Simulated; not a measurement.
**Two states of VClO**

```
CELL_PARAMETERS angstrom
3.92890 0.00000 0.00000
-0.44357 8.39589 0.00000
0.00000 0.00000 15.66704
ATOMIC_POSITIONS crystal
V 0.00858 0.98414 0.16841
V 0.97439 0.84079 0.35386
V 0.49314 0.86951 0.02162
V 0.47887 0.71913 0.22314
Cl 0.01551 0.24049 0.11402
Cl 0.00625 0.10406 0.29724
Cl 0.48978 0.60710 0.07975
Cl 0.48906 0.47035 0.26264
O 0.02229 0.93369 0.04161
O 0.01568 0.78535 0.23440
O 0.48667 0.94122 0.15367
O 0.49416 0.79883 0.34374
```

Single point with PBE, with U = 6.22 eV and J = 0.94 eV on V d (all-electron-ortho-atomic projectors). Cutoff 420 eV, PAW datasets, 5×2×1 (shifted by 0.5, 0.5, 0 steps) k mesh, fermi-dirac filling (width 0.1 eV).

State A: V1 up, V2 up, V3 up, V4 up (collinear spin). State B: V1 up, V2 down, V3 up, V4 down (collinear spin).

Q: Compare the two self-consistent states.

A: They are level within 1 meV an atom.

| state | free energy (meV/atom) | largest moment in a small sphere (μB) | net moment (μB/cell) | gap on mesh (eV) | pressure (GPa) | largest force (eV/Å) |
| --- | --- | --- | --- | --- | --- | --- |
| A | 0.0 | 1.84 | 8.02 | 0.40 | 1.1 | 3.11 |
| B | 0.8 | 1.82 | 0.05 | 0.46 | 1.1 | 3.08 |

Origin: a slab in vacuum, so it need not be a known compound. Caveats: the exchange-correlation potential is rough where the density is thin; an odd or shifted mesh can miss the band edges, so this level's true gap may be smaller; atoms or cell far from equilibrium; stress is the mean over slab and vacuum.

Of two timed runs behind this (inputs of 12 atoms), the shorter needed 60 s of wall time and the longer 63 s, on 2 threads (processor not recorded). The program was a development build.
